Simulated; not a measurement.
Elements on the sites of an ideal bcc lattice, at a guessed lattice constant:

```yaml
crystal:
  lattice:
    - [-3.34120, -3.34120, 3.34120]
    - [-3.34120, 3.34120, -3.34120]
    - [1.67060, -5.01181, -5.01181]
  atoms:
    - { symbol: Cu, position: [0.66667, 0.16667, 0.66667] }
    - { symbol: Cu, position: [0.00000, 0.50000, 0.00000] }
    - { symbol: Hf, position: [0.66667, 0.66667, 0.66667] }
    - { symbol: Hf, position: [0.83333, 0.83333, 0.33333] }
    - { symbol: Hf, position: [0.33333, 0.83333, 0.33333] }
    - { symbol: Hf, position: [0.50000, 0.50000, 0.00000] }
    - { symbol: Ta, position: [0.16667, 0.66667, 0.66667] }
    - { symbol: Ta, position: [0.16667, 0.16667, 0.66667] }
    - { symbol: Ta, position: [0.83333, 0.33333, 0.33333] }
    - { symbol: Ta, position: [0.33333, 0.33333, 0.33333] }
    - { symbol: Ta, position: [0.50000, 0.00000, 0.00000] }
    - { symbol: Ta, position: [0.00000, 0.00000, 0.00000] }
```

Cell and atoms were relaxed without symmetry on coarser meshes and computed once more. Computed with DFT PBE, scalar-relativistic, plane waves, PAW.

Plane waves to 420 eV, a k mesh through Γ of 6×6×5 on the computed 12-atom cell and Gaussian smearing (0.10 eV); no spin polarisation.

The relaxation ran on 3×3×2 (shifted) and then 4×4×3 k points with a smearing of 0.1 eV, from sites shaken by 0.02 Å.

Question: What does the relaxation give?

Answer: A volume of 18.63 Å³/atom and no gap on the mesh. It lies 0.17 eV/atom above the elements' standard states (static lattices, no corrections for gases). The atoms leave their sites by 0.22 Å (root mean square) and 0.43 Å at most, and the cell stretches by up to 7.0 % at fixed volume.

```
Cu Hf Ta
1.0
    -3.59555   -3.17564    3.32672
    -3.54424    3.17905   -3.27113
     1.82975   -4.74755   -4.94296
Cu Hf Ta
2 4 6
Direct
  0.68830 0.15170 0.65680
  0.94479 0.46813 0.99628
  0.66768 0.64314 0.68308
  0.84622 0.83907 0.31942
  0.34459 0.84042 0.33538
  0.43417 0.51587 0.00727
  0.16492 0.66369 0.67275
  0.17541 0.16639 0.66516
  0.83507 0.33681 0.34137
  0.32428 0.32428 0.33731
  0.54293 0.04443 0.98710
  0.04274 0.99547 0.99443
```

Spin-orbit coupling is left out, which matters for the bands of heavy elements.

Cost: 2 runs of about 23 core-minutes in all (earlier runs that led there not counted), on Arm Neoverse V1 (shared hosts).